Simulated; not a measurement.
# BaSi2: a closer look at a trial structure, part 3 of 4

Aim: for this structure of BaSi2, see whether it has a gap, which orbitals make up the states near it and how charge is shared, tighten the relaxation, test it by its phonons and get its elastic tensor.

DFT PBE, scalar-relativistic, plane waves, PAW.

## (5) Force constants and dispersion

Contents of input.yaml:

```yaml
crystal:
  lattice:
    - [4.0789245971, 0.0, 0.0]
    - [-2.0394622986, 3.5324523212, 0.0]
    - [0.0, 0.0, 5.3094684975]
  atoms:
    - { symbol: Ba, position: [0.0, 0.0, 0.0] }
    - { symbol: Si, position: [0.3333333333, 0.6666666667, 0.4396495448] }
    - { symbol: Si, position: [0.6666666667, 0.3333333333, 0.5603504552] }
basis:
  ecutwfc: 420
kpoints:
  mp_grid: { grid: [12, 12, 10] }
hamiltonian:
  xc: pbe
scf:
  occupations: { method: fermi_dirac, width: 0.15 }
output:
  eigenvalues: true
phonons:
  method: dfpt
  eigenvectors: true
  qmesh: [2, 2, 1]
  temperatures: { t_max: 1000, t_step: 100 }
  qpath:
    path:
      - [[0.0, 0.0, 0.0], [0.5, 0.0, 0.0], [0.33333333, 0.33333333, 0.0], [0.0, 0.0, 0.0], [0.0, 0.0, 0.5], [0.5, 0.0, 0.5], [0.33333333, 0.33333333, 0.5], [0.0, 0.0, 0.5]]
      - [[0.5, 0.0, 0.5], [0.5, 0.0, 0.0]]
      - [[0.33333333, 0.33333333, 0.5], [0.33333333, 0.33333333, 0.0]]
    npoints: 8
```

Started as:

```console
$ dft run input.yaml --threads 1 --pin off --max-ram 2048MiB --backend cpu --events-out ev --progress --plain --runs-dir out
```

What it wrote:

```text
Warning: RAYON_NUM_THREADS=1 ignored (pool sized by the plan → 1); use --threads N
Engine: dft, aarch64-unknown-linux-gnu
Pseudopotentials: kind: paw
Pseudopotential: Ba, paw, valence charge 10, recommended cutoff 420 eV (normal), Ba.paw
Pseudopotential: Si, paw, valence charge 4, recommended cutoff 420 eV (normal), Si.paw
Functional definition: PBE
  parameter kappa = 0.804
  parameter beta = 0.06672455060314922
  exchange = pbe_x(kappa = kappa, mu = beta*pi^2/3)
  correlation = pbe_c(beta = beta)
Crystal: 3 atoms, lattice volume = 76.502 Å³
Basis set: ecut = 420 eV, 1457 PW (Γ), exchange–correlation on 60×60×72 points (8 copies of the dense FFT grid, shifted against one another)
Bands: 13, of which v1, the nominal top of the filled ones, is band 9 counted from 1 (8 counted from 0)
Symmetry: 12 space group operations
k-points: 162 of 1440
Non-local potential: Ba, projectors of the file, l = 0: 3, l = 1: 2, l = 2: 2, l = 3: 2
Non-local potential: Si, projectors of the file, l = 0: 2, l = 1: 2, l = 2: 2
PAW form: soft (Blöchl's): semilocal exchange-correlation on the pseudo side does not see the compensation charge
PAW one-centre angular grid: Ba, 194 points (default); XC on 64 Gauss nodes
PAW one-centre angular grid: Si, 110 points (default); XC on 64 Gauss nodes
Initial density: superposition of atomic densities (neutral atoms: chi_scale 0, normalization atom), corrected by the library's trained network
Initial wavefunctions: pseudopotential atomic-orbital guess
Functional: x = pbe(κ = 0.804, μ = 0.2195149727645171), c = pbe(β = 0.06672455060314922)
SCF iter   1: F=—  HF=-7222.308064 eV  |F-HF|=—  |Δ(HF+E_count)|=         —  Δρ=2.35e-3  dr2=1.00e-2  ethr=1.77e-3  ⟨swp⟩=6.5  Hψ=14591  notcnv=0
preconditioner: auto → Kerker (q_TF=auto, 2.144 Å⁻¹)  [metal: Δε(μ)=0.017 eV  Ē_g=9.889 eV  σ=0.150 eV  W_gap=0.03  n_scr=20 (ndim 8)  ℏωp=17.0 eV  f_vac=0.000  D(μ)=1.03/eV (n_scr^D=2)]
SCF iter   2: F=—  HF=-7222.306384 eV  |F-HF|=—  |Δ(HF+E_count)|=   1.68e-3  Δρ=1.46e-3  dr2=4.12e-3  ethr=5.57e-5  ⟨swp⟩=1.3  Hψ=3713  notcnv=0
SCF iter   3: F=—  HF=-7222.305495 eV  |F-HF|=—  |Δ(HF+E_count)|=   8.90e-4  Δρ=1.88e-4  dr2=2.64e-5  ethr=2.29e-5  ⟨swp⟩=2.0  Hψ=2728  notcnv=0
SCF iter   4: F=—  HF=-7222.305495 eV  |F-HF|=—  |Δ(HF+E_count)|=   7.06e-8  Δρ=7.85e-5  dr2=7.19e-6  ethr=1.47e-7  ⟨swp⟩=2.3  Hψ=3406  notcnv=0
SCF iter   5: F=—  HF=-7222.305495 eV  |F-HF|=—  |Δ(HF+E_count)|=   1.66e-7  Δρ=2.04e-5  dr2=6.91e-7  ethr=3.99e-8  ⟨swp⟩=2.5  Hψ=3330  notcnv=0
SCF iter   6: F=—  HF=-7222.305494 eV  |F-HF|=—  |Δ(HF+E_count)|=   4.46e-7  Δρ=5.08e-6  dr2=4.66e-8  ethr=3.84e-9  ⟨swp⟩=2.5  Hψ=3348  notcnv=0
SCF iter   7: F=—  HF=-7222.305494 eV  |F-HF|=—  |Δ(HF+E_count)|=  1.58e-10  Δρ=1.18e-6  dr2=1.80e-9  ethr=2.59e-10  ⟨swp⟩=2.9  Hψ=3683  notcnv=0
SCF iter   8: F=—  HF=-7222.305494 eV  |F-HF|=—  |Δ(HF+E_count)|=  2.01e-10  Δρ=2.02e-7  dr2=7.33e-11  ethr=9.99e-12  ⟨swp⟩=2.5  Hψ=3705  notcnv=0
SCF iter   9: F=-7222.305494 eV  HF=-7222.305494 eV  |F-HF|=2.73e-12  |Δ(HF+E_count)|=  6.37e-12  Δρ=2.78e-8  dr2=5.91e-13  ethr=1.00e-12  ⟨swp⟩=5.9  Hψ=9525  notcnv=0
the search or the solves at the SCF's close seem to have found levels that the self-consistency loop had missed (the run counts 2). By its estimate they hold 4.34e-10 electrons. The energies and the density leave them out; if the run goes on with those levels, later outputs use occupations computed again with them
SCF 1 converged in 9 iterations: F = -7222.305494 eV  dr2 = 5.91e-13
phonons: the bands overlap, so this run is a metal and interpolates without the dipole-dipole term. If the crystal is really an insulator or semiconductor, its LO-TO splitting is missing
NSCF: frozen V_eff on 162 k-points
NSCF: frozen V_eff on 398 k-points
DFPT response loops at q = (0, 0, 0) (fractional): preconditioner auto → Kerker (q_TF=auto, 2.144 Å⁻¹) (partly filled bands, converged f_vac=0.000); β = 1.00, the filter's whole step (`scf.mixing.beta` (0.50) is not read by the response loops under this deck's `scf.mixing.preconditioner`; to damp them name `kerker` or `kerker_dos`, under which they read `scf.mixing.beta`, and type it under 1.00, their step now; both keys bind the ground state too); Broyden in place of MSR1
NSCF: frozen V_eff on 796 k-points
DFPT response loops at q = (0, -0.5, 0) (fractional): mixed as the last ones told, above
SCF converged after 9 iterations
Free energy (F): -7222.305494 eV
Harris-Foulkes:  -7222.305494 eV  (|F-HF|=2.73e-12)
Internal energy: -7222.225658 eV  (E = F + TS)
E sigma→0 (E₀):  -7222.265576 eV
Entropy (-TS):   -0.079836 eV (-26.612 meV/atom)
Fermi energy:    8.760045 eV
--- Per-component energies (eV) ---
  E_band       = -20.958011
  E_kinetic    = 249.175690
  E_local      = -290.947997  (includes V_loc(G=0)·N_el)
  E_nonlocal   = 108.415927
  E_hartree    = 91.379121
  E_xc         = -278.994978
  E_vxc        = -229.969684  (∫ρ·V_xc dr)
  E_paw        = -6251.048704  (= ΣΔE_a)
  E_vpaw       = -40.390198  (= ΣTr[D̂ρ^β])
  E_aug_tail   = 0.000011  (compensation charges beyond the density's cutoff)
  E_ewald      = -850.204727
  E_smearing   = -0.079836  (= −TS)
  E_closure    = 0.000000  (closes the sum)
  Σ components = -7222.305494   (vs F -7222.305494, Δ=0.00e0)
--- Band table (eV; the first three rows and the last of 162) ---
  k-point 0: bands = ["-19.0374", "-4.5229", "-3.9130", "-3.9130", "-2.1839", "5.8371", "6.8803", "6.8803", "7.6902", "8.8399", "10.6808", "10.6808", "12.1483"]
  k-point 1: bands = ["-19.0371", "-4.5777", "-3.9123", "-3.9123", "-2.0844", "5.6045", "6.8971", "6.8971", "7.9077", "8.8685", "10.5167", "10.5167", "12.0140"]
  k-point 2: bands = ["-19.0362", "-4.7059", "-3.9104", "-3.9104", "-1.8332", "5.1195", "6.9430", "6.9430", "8.3478", "8.9715", "10.1911", "10.1911", "11.6818"]
  k-point 161: bands = ["-18.9321", "-4.5456", "-4.5456", "-4.3700", "0.5931", "0.5931", "4.7029", "7.3617", "7.3617", "10.6994", "11.9383", "11.9383", "12.7705"]
--- Phonons (Γ-DFPT): 4 representative perturbations + reference (Σ response iterations 12) ---
  ASR residual: 5.751e-5 → 0.000e0 eV/Å²; symmetrization residual: 1.836e-6 eV/Å²
  ASR residual per site (eV/Å²): 5.75e-5 8.54e-6 8.54e-6
  Γ frequencies (cm⁻¹): 0.00 0.00 0.00 135.16 135.16 162.14 194.75 393.32 393.32
--- Phonons (arbitrary-q DFPT): 2 irreducible q on the 2×2×1 mesh ---
  q = [0.0000, 0.0000, 0.0000] (star 1, of the zone-centre solve; hermiticity 4.24e-7, symmetrization 1.43e-11): 0.00 0.00 0.00 135.16 135.16 162.14 194.75 393.32 393.32
  q = [0.0000, -0.5000, 0.0000] (star 3, 6 solved perturbations on 398 of 1440 k-point pairs; hermiticity 4.97e-7, symmetrization 8.57e-11): 84.97 85.08 90.06 162.17 164.24 180.04 309.63 310.88 357.19
  sum rule: each row above includes the acoustic sum rule's correction from the zone centre's row sums; it moved no ω² by more than (0.34 cm⁻¹)²
  mesh force constants: q→R imaginary residual 1.36e-17; ASR residual 5.751e-5 → 0.000e0 eV/Å²; symmetrization residual 7.105e-15 eV/Å²
  interpolated dispersion: 75 rows × 9 modes
  density of states and harmonic sums: on the 18×18×12 q-mesh, interpolated from the force constants of a 2×2×1 supercell (no non-analytic term)
  largest difference from the sums on the solved wave vectors: F 1.74e-1 eV, S 2.39e-4 and C_V 6.46e-5 eV/K
  zero-point energy: 0.104993 eV/cell   skipped modes (ω ≤ 0): 3   left out of the sums: 8.57e-5 of the cell's modes: C_V's classical limit lies that fraction below 3 k_B per atom; for a crystal, a wire or a layer, F and S can be off by more, and a phonons.interpolated_qmesh denser along its periods is the remedy for the sampling
```

Run time: 4.6 min. Hardware: 1 thread of Arm Neoverse V2, shared host; peak memory 1.3 GiB.

From phbands.tsv, interpolated from the 2×2×1 mesh, the frequencies at the labelled points (cm⁻¹; i: imaginary):

```
point                       frequencies
    M  85 85 90 162 164 180 310 311 357
    K  82 86 86 174 174 210 301 301 351
    A  59 70 70 114 114 137 205 394 394
    L  75 76 98 167 168 178 310 311 357
    H  89 94 94 168 168 206 302 302 352
```

Phonon density of states in bins of 20 cm⁻¹:

| bin centre (cm⁻¹) | share of modes (%) |
| --- | --- |
| 10 | 0.1 |
| 30 | 0.9 |
| 50 | 3.6 |
| 70 | 12.9 |
| 90 | 15.9 |
| 110 | 0.1 |
| 130 | 2.7 |
| 150 | 7.1 |
| 170 | 20.5 |
| 190 | 2.5 |
| 210 | 2.2 |
| 230 | 1.6 |
| 250 | 1.8 |
| 270 | 2.1 |
| 290 | 3.2 |
| 310 | 2.7 |
| 330 | 2.6 |
| 350 | 6.7 |
| 370 | 7.2 |
| 390 | 3.5 |

Harmonic thermodynamics from phthermo.tsv, per atom:

| T (K) | F_vib (meV) | S (k_B) | C_V (k_B) |
| --- | --- | --- | --- |
| 0 | 35.0 | 0.00 | 0.00 |
| 100 | 30.3 | 1.40 | 1.77 |
| 200 | 11.3 | 2.91 | 2.51 |
| 300 | -18.6 | 3.98 | 2.76 |
| 400 | -56.5 | 4.79 | 2.86 |
| 500 | -100.6 | 5.43 | 2.91 |
| 600 | -149.8 | 5.96 | 2.93 |
| 700 | -203.2 | 6.42 | 2.95 |
| 800 | -260.2 | 6.81 | 2.96 |
| 900 | -320.4 | 7.16 | 2.97 |
| 1000 | -383.5 | 7.47 | 2.98 |

[end of part 3 of 4]
